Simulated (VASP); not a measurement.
# Si2Ni in VASP: relaxation of the atoms with PBE

Aim: the relaxation of the atoms of Si2Ni with PBE.

Everything below comes from runs of VASP 6.6.1. Logs are shortened: lines on timing, memory, paths and dates and some standing lists are left out, and cuts for length are marked.

### Step 1. Starting point

The cell holds a slab with vacuum, 3 atoms: a = 3.867 Å, b = 3.867 Å, c = 24.359 Å, α = 90.00°, β = 90.00°, γ = 120.00°.

The cell was built by a generator and needn't be a form met in nature.

### Step 2. Relaxation of the atoms, PBE

INCAR

```
SYSTEM = Si2Ni
PREC = Accurate
ENCUT = 520
EDIFF = 1E-6
ISMEAR = 1
SIGMA = 0.1
LREAL = .FALSE.
LASPH = .TRUE.
NELM = 120
ALGO = Fast
ISIF = 2
LWAVE = .FALSE.
LCHARG = .FALSE.
LDIPOL = .TRUE.
IDIPOL = 3
DIPOL = 0.5 0.5 0.500
GGA = PE
IBRION = 2
NSW = 90
EDIFFG = -0.02
KPAR = 2
```

KPOINTS

```
regular mesh
0
G
  10 10 1
  0 0 0
```

POSCAR

```
Si2Ni
1.0
    3.8668983000      0.0000000000      0.0000000000
   -1.9334491000      3.3488322000      0.0000000000
    0.0000000000      0.0000000000     24.3587415900
Si Ni
2 1
Direct
    0.0000000000      1.0000000000      0.4680861400
    0.3333330000      0.6666670000      0.5319138600
    0.6666670000      0.3333330000      0.4999979300
```

Potentials or basis: VASP PAW PBE potentials, release 64 (Si, Ni).

Launch:

```bash
$ cat potpaw_PBE.64/Si/POTCAR potpaw_PBE.64/Ni/POTCAR > POTCAR
$ mpirun -np 2 vasp_std > vasp.out
```

OUTCAR:

```text
SYSTEM = Si2Ni
   PREC = Accurate
   ENCUT = 520
   EDIFF = 1E-6
   ISMEAR = 1
   LREAL = .FALSE.
   LASPH = .TRUE.
   NELM = 120
   ISIF = 2
   GGA = PE
   IBRION = 2
   NSW = 90
   EDIFFG = -0.02

 ion  position               nearest neighbor table
   1  0.000  0.000  0.468-   3 2.36   3 2.36   3 2.36   2 2.72   2 2.72   2 2.72
   2  0.333  0.667  0.532-   3 2.36   3 2.36   3 2.36   1 2.72   1 2.72   1 2.72
   3  0.667  0.333  0.500-   1 2.36   1 2.36   1 2.36   2 2.36   2 2.36   2 2.36

  LATTYP: Found a hexagonal cell.
 ALAT       =     3.8668983000
 C/A-ratio  =     6.2992971887

  Lattice vectors:

 A1 = (   3.8668983000,   0.0000000000,   0.0000000000)
 A2 = (  -1.9334491000,   3.3488322000,   0.0000000000)
 A3 = (   0.0000000000,   0.0000000000,  24.3587415900)

Analysis of symmetry for initial positions (statically):
=====================================================================
 Subroutine PRICEL returns:
 Original cell was already a primitive cell.

 Routine SETGRP: Setting up the symmetry group for a
 hexagonal supercell.

 Subroutine GETGRP returns: Found 12 space group operations
 (whereof  6 operations were pure point group operations)
 out of a pool of 24 trial point group operations.

The static configuration has the point symmetry C_3v.
 The point group associated with its full space group is D_3d.

Analysis of symmetry for dynamics (positions and initial velocities):
=====================================================================
 Subroutine PRICEL returns:
 Original cell was already a primitive cell.

 Routine SETGRP: Setting up the symmetry group for a
 hexagonal supercell.

 Subroutine GETGRP returns: Found 12 space group operations
 (whereof  6 operations were pure point group operations)
 out of a pool of 24 trial point group operations.

The dynamic configuration has the point symmetry C_3v.
 The point group associated with its full space group is D_3d.

 Subroutine INISYM returns: Found 12 space group operations
 (whereof  6 operations are pure point group operations),
 and found     1 'primitive' translations

----------------------------------------------------------------------------------------

                                     Primitive cell

  volume of cell :     315.4358

  direct lattice vectors                    reciprocal lattice vectors
     3.866898300  0.000000000  0.000000000     0.258605198  0.149305775  0.000000000
    -1.933449100  3.348832200  0.000000000     0.000000000  0.298611558  0.000000000
     0.000000000  0.000000000 24.358741590     0.000000000  0.000000000  0.041053024

  length of vectors
     3.866898300  3.866898308 24.358741590     0.298611558  0.298611558  0.041053024

  position of ions in fractional coordinates (direct lattice)
     0.000000000  0.000000000  0.468086140
     0.333333000  0.666667000  0.531913860
     0.666667000  0.333333000  0.499997930

  ion indices of the primitive-cell ions
   primitive index   ion index
                 1           1
                 2           2
                 3           3

----------------------------------------------------------------------------------------

 KPOINTS: regular mesh

Automatic generation of k-mesh.
 Grid dimensions read from file:
 generate k-points for:   10   10    1

 Generating k-lattice:

  Cartesian coordinates                     Fractional coordinates (reciprocal lattice)
     0.025860520  0.014930578  0.000000000     0.100000000  0.000000000  0.000000000
     0.000000000  0.029861156  0.000000000     0.000000000  0.100000000  0.000000000
     0.000000000  0.000000000  0.041053024     0.000000000  0.000000000  1.000000000

  Length of vectors
     0.029861156  0.029861156  0.041053024

  Shift w.r.t. Gamma in fractional coordinates (k-lattice)
     0.000000000  0.000000000  0.000000000

 Subroutine IBZKPT returns following result:
 ===========================================

 Found     14 irreducible k-points:

 Following reciprocal coordinates:
            Coordinates               Weight
  0.000000  0.000000  0.000000      1.000000
  0.100000  0.000000  0.000000      6.000000
  0.200000  0.000000  0.000000      6.000000
  0.300000  0.000000  0.000000      6.000000
  0.400000  0.000000  0.000000      6.000000
  0.500000 -0.000000  0.000000      3.000000
  0.100000  0.100000  0.000000      6.000000
  0.200000  0.100000  0.000000     12.000000
  0.300000  0.100000  0.000000     12.000000
  0.400000  0.100000  0.000000     12.000000
  0.200000  0.200000  0.000000      6.000000
  0.300000  0.200000  0.000000     12.000000
  0.400000  0.200000  0.000000      6.000000
  0.300000  0.300000  0.000000      6.000000
   k-points           NKPTS =     14   k-points in BZ     NKDIM =     14   number of bands    NBANDS=     13
   number of dos      NEDOS =    301   number of ions     NIONS =      3
   total plane-waves  NPLWV = 172800
   dimension x,y,z NGX =    30 NGY =   30 NGZ =  192
   dimension x,y,z NGXF=    60 NGYF=   60 NGZF=  384
   ions per type =               2   1
   NGX,Y,Z   is equivalent  to a cutoff of  12.90, 12.90, 13.10 a.u.
   NGXF,Y,Z  is equivalent  to a cutoff of  25.80, 25.80, 26.21 a.u.
 SYSTEM =  Si2Ni
   PREC   = accura    normal or accurate (medium, high low for compatibility)
   ISTART =      0    job   : 0-new  1-cont  2-samecut
   ICHARG =      2    charge: 1-file 2-atom 10-const
   ISPIN  =      1    spin polarized calculation?
   LNONCOLLINEAR =      F non collinear calculations
   LSORBIT =      F    spin-orbit coupling
   LASPH  =      T    aspherical Exc in radial PAW
   ENCUT  =  520.0 eV  38.22 Ry    6.18 a.u.   7.19  7.19 45.29*2*pi/ulx,y,z
   NELM   =    120;   NELMIN=  2; NELMDL= -5     # of ELM steps
   EDIFF  = 0.1E-05   stopping-criterion for ELM
   LREAL  =      F    real-space projection
   EDIFFG = -.2E-01   stopping-criterion for IOM
   NSW    =     90    number of steps for IOM
   IBRION =      2    ionic relax: 0-MD 1-quasi-New 2-CG
   NFREE  =      1    steps in history (QN), initial steepest desc. (CG)
   ISIF   =      2    stress and relaxation
   ISYM   =      2    0-nonsym 1-usesym 2-fastsym
   POTIM  = 0.5000    time-step for ionic-motion
   TEBEG  =    0.0;   TEEND  =   0.0 temperature during run
   PSTRESS=    0.0 pullay stress
   NELECT =      18.0000    total number of electrons
   NUPDOWN=      -1.0000    fix difference up-down
   EMIN   =  10.00;   EMAX   =-10.00  energy-range for DOS
   EFERMI =   0.00;   METHOD = LEGACY
   ISMEAR =     1;   SIGMA  =   0.10  broadening in eV -4-tet -1-fermi 0-gaus
   EFERMI_NEDOS =   21; number of points for ismear=-14 and -15
   IALGO  =     68    algorithm
   IMIX   =      4    mixing-type and parameters
     AMIX     =   0.40;   BMIX     =  1.00
     AMIX_MAG =   1.60;   BMIX_MAG =  1.00
  volume/ion in A,a.u.               =     105.15       709.56
  Fermi-wavevector in a.u.,A,eV,Ry     =   0.630273  1.191043  5.404833  0.397244
  Thomas-Fermi vector in A             =   1.692849
   LORBIT       =      0    0 simple, 1 ext, 2 COOP (PROOUT), +10 PAW based schemes
   GGA     = PE    functional components
   LHFCALC =     F    Hartree Fock is set to
   AEXX    =    0.0000 exact exchange contribution
   IVDW    =     0    specifies the selected vdW correction
   LEPSILON=     F    determine dielectric tensor
   LRPA    =     F    only Hartree local field effects (RPA)
 conjugate gradient relaxation of ions
 non-spin polarized calculation
 RMM-DIIS sequential band-by-band and
 Methfessel and Paxton  Order N= 1 SIGMA  =   0.10
  energy-cutoff  :      520.00
  volume of cell :      315.44
 maximum number of plane-waves:      8541
 NGX is ok and might be reduce to    30
   NGX = 15   NGY = 15   NGZ = 91

--------------------------------------- Ionic step        1  -------------------------------------------

 number of electron      18.0000005 magnetization

 Free energy of the ion-electron system (eV)
  ---------------------------------------------------
  ext. energy  EPLUGINS =         0.00000000
  ---------------------------------------------------
  free energy    TOTEN  =       -15.36995813 eV

  energy without entropy =      -15.37238618  energy(sigma->0) =      -15.37076748

------------------------ aborting loop because EDIFF is reached ----------------------------------------

  FORCE on cell =-STRESS in cart. coord.  units (eV):
  Direction    XX          YY          ZZ          XY          YZ          ZX
  --------------------------------------------------------------------------------------
  -------------------------------------------------------------------------------------
  Total       -2.7351414     -2.7351415     -2.0052948     -0.0000000     -0.0000000      0.0000000
  in kB      -13.8924672    -13.8924675    -10.1853938     -0.0000002     -0.0000000      0.0000000
  external PRESSURE =     -12.6567762 kB  Pullay stress =       0.0000000 kB
[... 135 lines left out ...]
--------------------------------------- Ionic step        5  -------------------------------------------

 number of electron      18.0000006 magnetization

 dipolmoment           0.000000      0.000000      0.000194 electrons x Angstroem

 Free energy of the ion-electron system (eV)
  ---------------------------------------------------
  ext. energy  EPLUGINS =         0.00000000
  ---------------------------------------------------
  free energy    TOTEN  =       -15.66579306 eV

  energy without entropy =      -15.66002056  energy(sigma->0) =      -15.66386889

 E-fermi :  -2.6414     XC(G=0):  -2.1691

 val. band max:       -2.6535719223   @ k =   0.4000   0.2000   0.0000
 cond. band min:      -2.6354124971   @ k =   0.4000   0.1000   0.0000
 fundamental gap:      0.0181594252
 Fermi energy:        -2.6414444703

 k-point     1 :       0.0000    0.0000    0.0000
  band No.  band energies     occupation
      1     -14.4837      2.00000
      2      -7.4894      2.00000
      3      -7.2076      2.00000
      4      -7.2076      2.00000
      5      -5.0314      2.00000
      6      -4.9254      2.00000
      7      -4.9254      2.00000
      8      -1.4766     -0.00000
      9      -1.3867     -0.00000
     10      -1.3866     -0.00000
     11      -0.8459     -0.00000
     12      -0.5793      0.00000
     13      -0.5793      0.00000
[... 196 lines left out ...]
      2     -10.6945      2.00000
      3      -8.3455      2.00000
      4      -6.0798      2.00000
      5      -5.8790      2.00000
      6      -5.3435      2.00000
      7      -5.2242      2.00000
      8      -4.5601      2.00000
      9      -2.8184      2.03124
     10      -2.3628     -0.00059
     11      -1.2176     -0.00000
     12       2.2542      0.00000
     13       2.8447      0.00000

------------------------ aborting loop because EDIFF is reached ----------------------------------------

 vacuum level on the upper side and lower side of the slab       (xc-potential included)        -0.130        -0.132

  FORCE on cell =-STRESS in cart. coord.  units (eV):
  Direction    XX          YY          ZZ          XY          YZ          ZX
  --------------------------------------------------------------------------------------
  -------------------------------------------------------------------------------------
  Total       -0.4584247     -0.4584248     -0.0024943     -0.0000000     -0.0000000     -0.0000000
  in kB       -2.3284539     -2.3284540     -0.0126693     -0.0000000     -0.0000000     -0.0000000
  external PRESSURE =      -1.5565257 kB  Pullay stress =       0.0000000 kB
[... 18 lines left out ...]
  FREE ENERGIE OF THE ION-ELECTRON SYSTEM (eV)
  ---------------------------------------------------
  free  energy   TOTEN  =       -15.6657930600 eV

  energy  without entropy=      -15.6600205631  energy(sigma->0) =      -15.66386889

 reached required accuracy - stopping structural energy minimisation

 vacuum level on the upper side and lower side of the slab         1.687         1.685
```

Run time: 6 min. Hardware: 2 MPI ranks of Intel Xeon Platinum 8259CL at 2.50GHz (Skylake/Cascade Lake), shared host; peak memory 0.46 GiB.

What came out:

* Free energy: -15.6658 eV
* Energy gained by relaxing: 98.6 meV/atom
* Ionic steps: 5
* Band gap on the k mesh: none (metal or under the smearing width)

The path:
| step | energy change (eV) | largest force (eV/Å) | pressure (GPa) |
| --- | --- | --- | --- |
| 1 | 0.0000 | 1.2856 | -1.27 |
| 2 | -0.1301 | 0.9295 | -0.95 |
| 3 | -0.2954 | 0.0329 | -0.08 |
| 4 | -0.2957 | 0.0202 | -0.12 |
| 5 | -0.2958 | 0.0007 | -0.16 |

Final structure:
```
CELL_PARAMETERS angstrom
3.86690 0.00000 0.00000
-1.93345 3.34883 0.00000
0.00000 0.00000 24.35874
ATOMIC_POSITIONS crystal
Si 0.00000 0.00000 0.47670
Si 0.33333 0.66667 0.52330
Ni 0.66667 0.33333 0.50000
```

Levels at points of the mesh, in eV from the Fermi level:
```csv
k point,band 6,band 7,band 8,band 9,band 10,band 11,band 12,band 13
"(0.00, 0.00, 0.00)",-2.28,-2.28,1.16,1.25,1.25,1.80,2.06,2.06
"(0.50, 0.00, 0.00)",-2.98,-2.35,-1.96,-1.09,-0.23,2.01,2.95,5.53
```
